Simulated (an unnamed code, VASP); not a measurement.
# Si54H16O7F2 (HO:Si(111) with 2 of its OH changed to F): VASP beside the unnamed code

Wanted: the spread between two codes on one cell, functional and k mesh. The cell is taken from a series of runs on this material, whose earlier steps may have relaxed, scaled, displaced or heated it; both programs get it as it stands.

Main program and level: unnamed code; plane waves, with VASP 6.6.1 beside it; RPBE with D3(BJ).

## Step 1: The starting structure

The cell holds 79 atoms: 54 Si, 16 H, 7 O and 2 F. Cell: a = 11.604 Å, b = 11.604 Å, c = 26.701 Å, α = 90.0°, β = 90.0°, γ = 120.0°. It derives from Si (HO:Si(111)). As first built, before any earlier steps moved the atoms or strained the cell (in the runner's words): diamond Si(111), 3 x 3 cells, three bilayers, OH on the upper face and H on the lower (lattice constants typed as starting values near PBE's), lower atoms held; 2 top OH groups nearest the cell's middle replaced by F, eased by MACE. Vacuum lies along c.

## Step 2: VASP: single point, RPBE with D3(BJ), pair 1

With cell and atoms fixed, the geometry can't cause a difference; cores, projectors, grids and the points listed under the comparison can.

Lines of VASP's logs that name or quote its potential files are left out.

The input, INCAR:

```
SYSTEM = Si54H16O7F2
PREC = Accurate
ENCUT = 520
EDIFF = 1E-06
NELM = 120
ISMEAR = -1
SIGMA = 0.025
LREAL = Auto
ALGO = Normal
GGA = RP
IVDW = 12
NBANDS = 200
LORBIT = 11
LWAVE = .FALSE.
LCHARG = .FALSE.
ISIF = 2
LASPH = .TRUE.
GGA_COMPAT = .FALSE.
EFERMI = MIDGAP
NCORE = 2
```

The input, POSCAR:

```
Si54H16O7F2
1.0
   11.6036200000      0.0000000000      0.0000000000
   -5.8018100000     10.0490300000      0.0000000000
    0.0000000000      0.0000000000     26.7011300000
Si H O F
54 16 7 2
Direct
    0.0000000000      0.0000000000      0.0928800000
    0.2222200000      0.1111100000      0.1224500000
    0.2223800000      0.1115300000      0.2096700000
    0.1112800000      0.2223000000      0.2384500000
    0.1105500000      0.2211500000      0.3266200000
    0.0023100000      0.9978100000      0.3540300000
    0.0000000000      0.3333300000      0.0928800000
    0.2222200000      0.4444400000      0.1224500000
    0.2223200000      0.4445400000      0.2099900000
    0.1108100000      0.5554000000      0.2378700000
    0.1112100000      0.5541600000      0.3255500000
    0.9989800000      0.3318600000      0.3541800000
    0.0000000000      0.6666700000      0.0928800000
    0.2222200000      0.7777800000      0.1224500000
    0.2224400000      0.7774800000      0.2095800000
    0.1112400000      0.8888400000      0.2369200000
    0.1121000000      0.8879300000      0.3242400000
    0.0017600000      0.6663900000      0.3533200000
    0.3333300000      0.0000000000      0.0928800000
    0.5555600000      0.1111100000      0.1224500000
    0.5554400000      0.1108200000      0.2094400000
    0.4447800000      0.2222100000      0.2375000000
    0.4455300000      0.2211100000      0.3251800000
    0.3336300000      0.9983300000      0.3533500000
    0.3333300000      0.3333300000      0.0928800000
    0.5555600000      0.4444400000      0.1224500000
    0.5553400000      0.4447400000      0.2098600000
    0.4443400000      0.5557000000      0.2389600000
    0.4440500000      0.5559200000      0.3274500000
    0.3342100000      0.3316100000      0.3529900000
    0.3333300000      0.6666700000      0.0928800000
    0.5555600000      0.7777800000      0.1224500000
    0.5555300000      0.7777200000      0.2100000000
    0.4444800000      0.8890500000      0.2378900000
    0.4453300000      0.8883400000      0.3255600000
    0.3324200000      0.6670200000      0.3549400000
    0.6666700000      0.0000000000      0.0928800000
    0.8888900000      0.1111100000      0.1224500000
    0.8891400000      0.1108100000      0.2098200000
    0.7777200000      0.2221200000      0.2369800000
    0.7784100000      0.2210800000      0.3242600000
    0.6675100000      0.0004400000      0.3542100000
    0.6666700000      0.3333300000      0.0928800000
    0.8888900000      0.4444400000      0.1224500000
    0.8890600000      0.4444300000      0.2094400000
    0.7779000000      0.5553300000      0.2374500000
    0.7789600000      0.5545500000      0.3251200000
    0.6685300000      0.3316900000      0.3531000000
    0.6666700000      0.6666700000      0.0928800000
    0.8888900000      0.7777800000      0.1224500000
    0.8885600000      0.7777400000      0.2096700000
    0.7777500000      0.8887300000      0.2385200000
    0.7788600000      0.8894300000      0.3267300000
    0.6683400000      0.6656700000      0.3530000000
    0.0000000000      0.0000000000      0.0374500000
    0.9743500000      0.0282000000      0.4365000000
    0.0000000000      0.3333300000      0.0374500000
    0.9501700000      0.3579600000      0.4341300000
    0.0000000000      0.6666700000      0.0374500000
    0.9824900000      0.7190700000      0.4336000000
    0.3333300000      0.0000000000      0.0374500000
    0.2821100000      0.0195100000      0.4335600000
    0.3333300000      0.3333300000      0.0374500000
    0.3333300000      0.6666700000      0.0374500000
    0.2882900000      0.7041100000      0.4338500000
    0.6666700000      0.0000000000      0.0374500000
    0.6342900000      0.0423700000      0.4343100000
    0.6666700000      0.3333300000      0.0374500000
    0.6386600000      0.3646200000      0.4352500000
    0.6666700000      0.6666700000      0.0374500000
    0.0140900000      0.9868100000      0.4167200000
    0.9986900000      0.3215600000      0.4169200000
    0.0114200000      0.6640900000      0.4163800000
    0.3364000000      0.9896300000      0.4164100000
    0.3346500000      0.6640500000      0.4175900000
    0.6767700000      0.9998900000      0.4169400000
    0.6786800000      0.3226800000      0.4159900000
    0.3385600000      0.3256000000      0.4144200000
    0.6743000000      0.6609400000      0.4144300000
```

The input, KPOINTS:

```
Automatic mesh
0
Gamma
1 1 1
0 0 0
```

Potentials, in the order of the species: Si, H, O and F (PBE family, release 64).

Started as:

```bash
$ mpirun -np 8 vasp_gam
```

Numbers of over 12 decimals in the logs are rounded to 6 here.

What it wrote:

```text
[banner, memory and clock lines left out]
running    8 mpi-ranks, on    1 nodes
[...]
|                                                                             |
|               ----> ADVICE to this user running VASP <----                  |
|                                                                             |
|     You enforced a specific xc type in the INCAR file but a different       |
|     [... a line on the potential file left out ...]
|     I HOPE YOU KNOW WHAT YOU ARE DOING!                                     |
|                                                                             |

 LDA part: xc-table for (Slater+PW92), standard interpolation
 POSCAR, INCAR and KPOINTS ok, starting setup
[...]
entering main loop
       N       E                     dE             d eps       ncg     rms          rms(c)
DAV:   1     0.196538377771E+04    0.19654E+04   -0.11600E+05   408   0.116E+03
DAV:   2    -0.127509513381E+03   -0.20929E+04   -0.19846E+04   496   0.232E+02
DAV:   3    -0.397352950616E+03   -0.26984E+03   -0.26597E+03   504   0.830E+01
DAV:   4    -0.408332050230E+03   -0.10979E+02   -0.10913E+02   488   0.187E+01
[...]
DAV:  32    -0.388891416393E+03   -0.17734E-05   -0.30241E-08   304   0.498E-04    0.366E-04
DAV:  33    -0.388891419054E+03   -0.26611E-05   -0.10304E-07   328   0.955E-04    0.563E-04
DAV:  34    -0.388891419750E+03   -0.69634E-06   -0.31443E-08   280   0.414E-04
   1 F= -.44852236E+03 E0= -.44852236E+03  d E =-.946113E-09
```

Hardware: 8 MPI ranks of AMD EPYC 9R45 (Zen 5), shared host.

Parts of OUTCAR (step 2):

```text
  FREE ENERGIE OF THE ION-ELECTRON SYSTEM (eV)
  ---------------------------------------------------
  free  energy   TOTEN  =      -448.5223579590 eV

  energy  without entropy=     -448.5223579580  energy(sigma->0) =     -448.52235796

[... 1 further part left out ...]
```

## Step 3: unnamed code: single point, RPBE with D3(BJ), pair 1

The unnamed code runs on its default PAW (the set named soft_2) files.

The same cell, functional, mesh and smearing now go to the unnamed code, which takes its cutoff from its data sets.

The input, input.yaml:

```yaml
crystal:
  lattice:
    - [11.60362, 0.0, 0.0]
    - [-5.80181, 10.04903, 0.0]
    - [0.0, 0.0, 26.70113]
  atoms:
    - { symbol: Si, position: [0.0, 0.0, 0.09288] }
    - { symbol: Si, position: [0.22222, 0.11111, 0.12245] }
    - { symbol: Si, position: [0.22238, 0.11153, 0.20967] }
    - { symbol: Si, position: [0.11128, 0.2223, 0.23845] }
    - { symbol: Si, position: [0.11055, 0.22115, 0.32662] }
    - { symbol: Si, position: [0.00231, 0.99781, 0.35403] }
    - { symbol: Si, position: [1.0, 0.33333, 0.09288] }
    - { symbol: Si, position: [0.22222, 0.44444, 0.12245] }
    - { symbol: Si, position: [0.22232, 0.44454, 0.20999] }
    - { symbol: Si, position: [0.11081, 0.5554, 0.23787] }
    - { symbol: Si, position: [0.11121, 0.55416, 0.32555] }
    - { symbol: Si, position: [0.99898, 0.33186, 0.35418] }
    - { symbol: Si, position: [1.0, 0.66667, 0.09288] }
    - { symbol: Si, position: [0.22222, 0.77778, 0.12245] }
    - { symbol: Si, position: [0.22244, 0.77748, 0.20958] }
    - { symbol: Si, position: [0.11124, 0.88884, 0.23692] }
    - { symbol: Si, position: [0.1121, 0.88793, 0.32424] }
    - { symbol: Si, position: [0.00176, 0.66639, 0.35332] }
    - { symbol: Si, position: [0.33333, 0.0, 0.09288] }
    - { symbol: Si, position: [0.55556, 0.11111, 0.12245] }
    - { symbol: Si, position: [0.55544, 0.11082, 0.20944] }
    - { symbol: Si, position: [0.44478, 0.22221, 0.2375] }
    - { symbol: Si, position: [0.44553, 0.22111, 0.32518] }
    - { symbol: Si, position: [0.33363, 0.99833, 0.35335] }
    - { symbol: Si, position: [0.33333, 0.33333, 0.09288] }
    - { symbol: Si, position: [0.55556, 0.44444, 0.12245] }
    - { symbol: Si, position: [0.55534, 0.44474, 0.20986] }
    - { symbol: Si, position: [0.44434, 0.5557, 0.23896] }
    - { symbol: Si, position: [0.44405, 0.55592, 0.32745] }
    - { symbol: Si, position: [0.33421, 0.33161, 0.35299] }
    - { symbol: Si, position: [0.33333, 0.66667, 0.09288] }
    - { symbol: Si, position: [0.55556, 0.77778, 0.12245] }
    - { symbol: Si, position: [0.55553, 0.77772, 0.21] }
    - { symbol: Si, position: [0.44448, 0.88905, 0.23789] }
    - { symbol: Si, position: [0.44533, 0.88834, 0.32556] }
    - { symbol: Si, position: [0.33242, 0.66702, 0.35494] }
    - { symbol: Si, position: [0.66667, 0.0, 0.09288] }
    - { symbol: Si, position: [0.88889, 0.11111, 0.12245] }
    - { symbol: Si, position: [0.88914, 0.11081, 0.20982] }
    - { symbol: Si, position: [0.77772, 0.22212, 0.23698] }
    - { symbol: Si, position: [0.77841, 0.22108, 0.32426] }
    - { symbol: Si, position: [0.66751, 0.00044, 0.35421] }
    - { symbol: Si, position: [0.66667, 0.33333, 0.09288] }
    - { symbol: Si, position: [0.88889, 0.44444, 0.12245] }
    - { symbol: Si, position: [0.88906, 0.44443, 0.20944] }
    - { symbol: Si, position: [0.7779, 0.55533, 0.23745] }
    - { symbol: Si, position: [0.77896, 0.55455, 0.32512] }
    - { symbol: Si, position: [0.66853, 0.33169, 0.3531] }
    - { symbol: Si, position: [0.66667, 0.66667, 0.09288] }
    - { symbol: Si, position: [0.88889, 0.77778, 0.12245] }
    - { symbol: Si, position: [0.88856, 0.77774, 0.20967] }
    - { symbol: Si, position: [0.77775, 0.88873, 0.23852] }
    - { symbol: Si, position: [0.77886, 0.88943, 0.32673] }
    - { symbol: Si, position: [0.66834, 0.66567, 0.353] }
    - { symbol: H, position: [0.0, 0.0, 0.03745] }
    - { symbol: O, position: [0.01409, 0.98681, 0.41672] }
    - { symbol: H, position: [0.97435, 0.0282, 0.4365] }
    - { symbol: H, position: [1.0, 0.33333, 0.03745] }
    - { symbol: O, position: [0.99869, 0.32156, 0.41692] }
    - { symbol: H, position: [0.95017, 0.35796, 0.43413] }
    - { symbol: H, position: [1.0, 0.66667, 0.03745] }
    - { symbol: O, position: [0.01142, 0.66409, 0.41638] }
    - { symbol: H, position: [0.98249, 0.71907, 0.4336] }
    - { symbol: H, position: [0.33333, 0.0, 0.03745] }
    - { symbol: O, position: [0.3364, 0.98963, 0.41641] }
    - { symbol: H, position: [0.28211, 0.01951, 0.43356] }
    - { symbol: H, position: [0.33333, 0.33333, 0.03745] }
    - { symbol: F, position: [0.33856, 0.3256, 0.41442] }
    - { symbol: H, position: [0.33333, 0.66667, 0.03745] }
    - { symbol: O, position: [0.33465, 0.66405, 0.41759] }
    - { symbol: H, position: [0.28829, 0.70411, 0.43385] }
    - { symbol: H, position: [0.66667, 0.0, 0.03745] }
    - { symbol: O, position: [0.67677, 0.99989, 0.41694] }
    - { symbol: H, position: [0.63429, 0.04237, 0.43431] }
    - { symbol: H, position: [0.66667, 0.33333, 0.03745] }
    - { symbol: O, position: [0.67868, 0.32268, 0.41599] }
    - { symbol: H, position: [0.63866, 0.36462, 0.43525] }
    - { symbol: H, position: [0.66667, 0.66667, 0.03745] }
    - { symbol: F, position: [0.6743, 0.66094, 0.41443] }
kpoints:
  mp_grid: { grid: [1, 1, 1] }
hamiltonian:
  xc: rpbe
  dispersion: d3bj
scf:
  occupations: { method: fermi_dirac, width: 0.025 }
output:
  forces: true
```

Started as:

```bash
$ dft run input.yaml --threads 6 --pin off --max-ram 102400MiB --backend cuda --events-out ev --progress --plain --runs-dir out
```

What it wrote:

```text
Engine: dft, x86_64-unknown-linux-gnu
Pseudopotentials: kind: paw
Pseudopotential: Si, paw, valence charge 4, recommended cutoff 420 eV (normal), Si.paw
Pseudopotential: H, paw, valence charge 1, recommended cutoff 420 eV (normal), H.paw
Pseudopotential: O, paw, valence charge 6, recommended cutoff 420 eV (normal), O.paw
Pseudopotential: F, paw, valence charge 7, recommended cutoff 420 eV (normal), F.paw
Functional definition: RPBE
  parameter kappa = 0.804
  parameter beta = 0.066725
  exchange = rpbe_x(kappa = kappa, mu = beta*pi^2/3)
  correlation = pbe_c(beta = beta)
device memory: the entry about to start is reckoned to put 4.8 GiB on a device that reports 23.9 GiB free
GPU FFT provider: cuFFT
GPU libraries: cuBLAS 13.8.2, cuFFT 12.4.0, cuSOLVER 12.3.4
Crystal: 79 atoms, lattice volume = 3113.489 Å³
Basis set: ecut = 420 eV, 60827 PW (Γ), exchange–correlation on 160×160×360 points (8 copies of the dense FFT grid, shifted against one another)
Bands: 223, of which v1, the nominal top of the filled ones, is band 144 counted from 1 (143 counted from 0)
Symmetry: 1 space group operations
Space group: P1 (ITA 1), of the structure as read, at distance tolerance 1.5e-4 Å
k-points: 1
Non-local potential: Si, projectors of the file, l = 0: 2, l = 1: 2, l = 2: 2
Non-local potential: H, projectors of the file, l = 0: 2, l = 1: 1
Non-local potential: O, projectors of the file, l = 0: 2, l = 1: 2, l = 2: 1
Non-local potential: F, projectors of the file, l = 0: 2, l = 1: 2, l = 2: 1
PAW form: soft (Blöchl's): semilocal exchange-correlation on the pseudo side does not see the compensation charge
PAW frozen core: Si, regenerated for the run's functional, and the local potential with it (the file was generated under x = pbe(κ = 0.804, μ = 0.219515), c = pbe(β = 0.066725))
PAW frozen core: O, regenerated for the run's functional, and the local potential with it (the file was generated under x = pbe(κ = 0.804, μ = 0.219515), c = pbe(β = 0.066725))
PAW frozen core: F, regenerated for the run's functional, and the local potential with it (the file was generated under x = pbe(κ = 0.804, μ = 0.219515), c = pbe(β = 0.066725))
PAW one-centre angular grid: Si, 110 points (default); XC on 64 Gauss nodes
PAW one-centre angular grid: H, 110 points (default); XC on 64 Gauss nodes
PAW one-centre angular grid: O, 110 points (default); XC on 64 Gauss nodes
PAW one-centre angular grid: F, 110 points (default); XC on 64 Gauss nodes
Initial density: superposition of atomic densities (neutral atoms: chi_scale 0, normalization atom), corrected by the library's trained network
Initial wavefunctions: pseudopotential atomic-orbital guess
GPU buffer pool allocated for 1152000 grid points (all kernels)
GPU transforms: local potential and band sums: pruned to the plane-wave sphere, on 80×80×180
Functional: x = rpbe, c = pbe(β = 0.066725)
SCF iter   1: F=—  HF=-40418.219249 eV  |F-HF|=—  |Δ(HF+E_count)|=         —  Δρ=3.46e-3  dr2=1.10e0  ethr=1.77e-3  ⟨swp⟩=7.0  Hψ=1160  notcnv=0  defer=49
preconditioner: auto → Resta (q_TF=auto, 1.835 Å⁻¹)  ε∞=2.7  [insulator: Δε(μ)=1.132 eV  Ē_g=8.440 eV  σ=0.025 eV  W_gap=1.00  n_scr=332 (ndim 8)  ℏωp=10.9 eV  f_vac=0.542  D(μ)=0.00/eV (n_scr^D=0)  ε∞_Penn≈2.7  vacuum switching on, ρ_ref=5.2e-3 e/Å³]
SCF iter   2: F=—  HF=-40418.098635 eV  |F-HF|=—  |Δ(HF+E_count)|=   1.21e-1  Δρ=1.91e-3  dr2=1.49e-1  ethr=3.80e-4  ⟨swp⟩=3.0  Hψ=281  notcnv=0  defer=65
SCF iter   3: F=—  HF=-40418.099952 eV  |F-HF|=—  |Δ(HF+E_count)|=   1.32e-3  Δρ=9.85e-4  dr2=3.51e-2  ethr=5.16e-5  ⟨swp⟩=4.0  Hψ=361  notcnv=0  defer=9
automatic band count: iteration 3 solves 167 bands in place of 223: the levels show a gap, and the empty bands left out lie too high to hold charge; the band table lists the bands solved (type scf.n_extra_bands for more)
SCF iter   4: F=—  HF=-40418.111543 eV  |F-HF|=—  |Δ(HF+E_count)|=   1.16e-2  Δρ=5.42e-4  dr2=1.47e-2  ethr=1.22e-5  ⟨swp⟩=2.0  Hψ=277  notcnv=0  defer=9
SCF iter   5: F=—  HF=-40418.114607 eV  |F-HF|=—  |Δ(HF+E_count)|=   3.06e-3  Δρ=1.24e-4  dr2=8.13e-4  ethr=5.12e-6  ⟨swp⟩=2.0  Hψ=278  notcnv=0  defer=9
SCF iter   6: F=—  HF=-40418.115369 eV  |F-HF|=—  |Δ(HF+E_count)|=   7.62e-4  Δρ=5.28e-5  dr2=1.16e-4  ethr=2.82e-7  ⟨swp⟩=2.0  Hψ=293  notcnv=0  defer=9
SCF iter   7: F=—  HF=-40418.115609 eV  |F-HF|=—  |Δ(HF+E_count)|=   2.40e-4  Δρ=4.20e-5  dr2=6.96e-5  ethr=4.03e-8  ⟨swp⟩=2.0  Hψ=302  notcnv=0  defer=9
SCF iter   8: F=—  HF=-40418.113560 eV  |F-HF|=—  |Δ(HF+E_count)|=   2.05e-3  Δρ=7.77e-6  dr2=2.23e-6  ethr=2.42e-8  ⟨swp⟩=2.0  Hψ=311  notcnv=0  defer=9
SCF iter   9: F=—  HF=-40418.113561 eV  |F-HF|=—  |Δ(HF+E_count)|=   1.16e-6  Δρ=3.14e-6  dr2=3.13e-7  ethr=7.74e-10  ⟨swp⟩=2.0  Hψ=302  notcnv=0  defer=9
SCF iter  10: F=-40418.113562 eV  HF=-40418.113562 eV  |F-HF|=1.46e-8  |Δ(HF+E_count)|=   4.16e-7  Δρ=1.65e-6  dr2=7.54e-8  ethr=3.47e-11  ⟨swp⟩=5.0  Hψ=705  notcnv=0
SCF 1 converged in 10 iterations: F = -40418.113562 eV  dr2 = 7.54e-8
  greatest PAW one-centre occupation: 0.934 electrons in one spin orbital (limit 2), on the F atom at site 67 (counted from 0), in its partial waves of l = 0
SCF converged after 10 iterations
Free energy (F): -40418.113562 eV
Harris-Foulkes:  -40418.113562 eV  (|F-HF|=1.46e-8)
Internal energy: -40418.113562 eV  (E = F + TS)
E sigma→0 (E₀):  -40418.113562 eV
Fermi energy:    0.035529 eV
--- Per-component energies (eV) ---
  E_band       = -1896.476095
  E_kinetic    = 4073.881778
  E_local      = -101756.958659  (includes V_loc(G=0)·N_el)
  E_nonlocal   = 1867.247651
  E_hartree    = 48999.521551
  E_xc         = -3807.803600
  E_vxc        = -3564.557732  (∫ρ·V_xc dr)
  E_paw        = -29386.346589  (= ΣΔE_a)
  E_vpaw       = -515.122034  (= ΣTr[D̂ρ^β])
  E_aug_tail   = 0.001691  (compensation charges beyond the density's cutoff)
  E_ewald      = 39653.461631
  E_disp       = -59.631997  (pairwise vdW)
  E_core_change = -1.487019  (= ΣΔE_core)
  E_smearing   = -0.000000  (= −TS)
  E_closure    = -0.000000  (closes the sum)
  Σ components = -40418.113562   (vs F -40418.113562, Δ=0.00e0)
--- Forces (eV/Å), atoms counted from 1 ---
  atom   1  Si    -0.00540778     0.00248313     1.07453042
  atom   2  Si    -0.01425585     0.02420342    -0.28874120
  atom   3  Si     0.00099258    -0.00010161     0.02334062
  atom   4  Si    -0.00034315    -0.00167025     0.00721030
  atom   5  Si    -0.00540890    -0.00984075    -0.16442665
  atom   6  Si    -0.02294677     0.01722635    -0.43398566
  atom   7  Si    -0.01207073     0.00435481     1.10195671
  atom   8  Si     0.02523155    -0.00178429    -0.22379250
  atom   9  Si     0.00077607    -0.00294063     0.01706495
  atom  10  Si    -0.00500354    -0.00290339    -0.00383205
  atom  11  Si    -0.00168180     0.00401544    -0.14073470
  atom  12  Si    -0.03367540     0.00831566    -0.43028921
  atom  13  Si     0.00419408    -0.00830621     1.08864771
  atom  14  Si     0.01261365    -0.00846366    -0.30290338
  atom  15  Si    -0.00241215     0.00086456     0.02798303
  atom  16  Si    -0.00187283     0.00206699    -0.00680947
  atom  17  Si     0.00633396    -0.00535535    -0.14293920
  atom  18  Si    -0.01175929     0.02165901    -0.41984997
  atom  19  Si     0.00965925     0.00190160     1.08763138
  atom  20  Si    -0.01510042    -0.00927272    -0.33257465
  atom  21  Si    -0.00115261     0.00439570     0.02780963
  atom  22  Si     0.00299014    -0.00215194    -0.00610186
  atom  23  Si     0.01312781    -0.01124282    -0.15421534
  atom  24  Si    -0.02588629     0.00474130    -0.42726833
[...]
atom  72  H      0.00605093    -0.00506401    -0.35964723
  atom  73  O      0.00912333    -0.00070461     0.18391732
  atom  74  H      0.01706796    -0.00741989    -0.06943853
  atom  75  H     -0.00738906     0.00350507    -0.36118325
  atom  76  O      0.01712184    -0.01027045     0.17031753
  atom  77  H      0.00738869    -0.00462053    -0.05443895
  atom  78  H     -0.00227314    -0.00234520    -0.36387613
  atom  79  F      0.00691278    -0.00485789     0.18402077
  max |Σ_I F_I| component: 2.44e-5 eV/Å
```

Run time: 4.5 s. Hardware: 1 × NVIDIA H100 80GB HBM3 with 6 threads of AMD EPYC 7R13 (Zen 3), shared host; peak memory 1.5 GiB.

Reading the cycles: dr2 is the Hartree energy of the density residual (eV), the measure of convergence; HF is the Harris–Foulkes estimate of the energy, which meets the free energy F at convergence.

(Part 1 of 3 ends here.)

[Lines on the potential files, build, host, timing and source positions are cut from VASP's logs without a mark.]

[Logs are printed without paths, hosts, clocks, repeated set-up lines and the standing remarks that a program may print on its own settings, such as how far it seeks lower states.]

[Hosts, paths, dates, database ids (printed as entryN), source tags and the programs' standing remarks are cut or masked in the printed files.]

[VASP runs that did not converge can be left out without a line of their own.]
